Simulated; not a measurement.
## SbRh: computed DOS

```cif
data_structure
_symmetry_space_group_name_H-M 'P 1'
_symmetry_Int_Tables_number 1
_cell_length_a 4.1750
_cell_length_b 4.1750
_cell_length_c 4.1750
_cell_angle_alpha 60.000
_cell_angle_beta 60.000
_cell_angle_gamma 60.000
_cell_volume 51.46
loop_
_atom_site_label
_atom_site_type_symbol
_atom_site_fract_x
_atom_site_fract_y
_atom_site_fract_z
_atom_site_occupancy
Rh1 Rh 0.00000 0.00000 0.00000 1
Sb1 Sb 0.25000 0.25000 0.25000 1
```

The runs use the primitive cell with vectors (0.000, 2.952, 2.952), (2.952, 0.000, 2.952), (2.952, 2.952, 0.000) Å, to which the k mesh refers.

The cell was built from the zincblende type and relaxed in the same program, and has space group F-43m; it needn't be a known or the stable phase.

No spin–orbit coupling, which matters for the heavy atoms here.

The calculation used DFT, PBE, all-electron LAPW, scalar-relativistic.

Settings: a Γ-centred 11×11×11 k mesh, Fermi–Dirac smearing of 0.08 eV, basis error target 0.25 meV/atom, no spin polarisation.

(1) Where is the centre of the filled Rh 4d states between -14 eV and the top of the filled states?

(2) Tabulate the density of states.

Results:

(1) -2.46 eV from the Fermi level.

(2) States per eV and cell, averaged over 0.6 eV, from -10.0 to 5.4 eV, with energies (bin centres) from the Fermi level; empty bins are left out. The partial columns, the largest 4 alone, are projections on Löwdin-orthogonalised atomic shells (those that the program's projection atoms carry: the occupied ones and, for some elements, an empty d or f shell; other empty shells have no column), summed over atoms of an element. Weights on diffuse s and p shells depend on that basis and aren't pure angular character.
| E (eV) | total | Rh 4d | Sb 5p | Sb 5s | Rh 5s |
| --- | --- | --- | --- | --- | --- |
| -9.8 | 0.94 | 0.05 | 0.02 | 0.65 | 0.20 |
| -9.2 | 2.16 | 0.24 | 0.02 | 1.74 | 0.14 |
| -4.4 | 0.84 | 0.32 | 0.43 | 0.01 | 0.08 |
| -3.8 | 2.59 | 0.98 | 1.38 | 0.03 | 0.18 |
| -3.2 | 5.19 | 3.26 | 1.75 | 0.00 | 0.14 |
| -2.6 | 1.38 | 0.88 | 0.46 | 0.00 | 0.03 |
| -2.0 | 6.53 | 6.17 | 0.19 | 0.02 | 0.06 |
| -1.4 | 1.02 | 0.77 | 0.12 | 0.05 | 0.05 |
| -0.8 | 1.33 | 0.86 | 0.27 | 0.08 | 0.06 |
| -0.2 | 1.28 | 0.63 | 0.48 | 0.07 | 0.04 |
| 0.4 | 1.42 | 0.59 | 0.68 | 0.06 | 0.02 |
| 1.0 | 1.49 | 0.54 | 0.80 | 0.05 | 0.02 |
| 1.6 | 1.31 | 0.41 | 0.76 | 0.04 | 0.01 |
| 2.2 | 1.15 | 0.32 | 0.70 | 0.03 | 0.01 |
| 2.8 | 0.63 | 0.17 | 0.39 | 0.02 | 0.01 |
| 3.4 | 0.36 | 0.09 | 0.23 | 0.01 | 0.01 |
| 4.0 | 0.15 | 0.04 | 0.10 | 0.00 | 0.00 |
| 4.6 | 0.01 | 0.00 | 0.00 | 0.00 | 0.00 |
| 5.2 | 0.58 | 0.02 | 0.04 | 0.04 | 0.11 |

Cost: the run behind this (2 atoms in its input) needed 24 s of wall time on one thread (processor not recorded). Command: `dft run input.yaml --threads 1 --pin off --max-ram 2048MiB --backend cpu --events-out ev --progress --plain --runs-dir out`. The program was a development build.
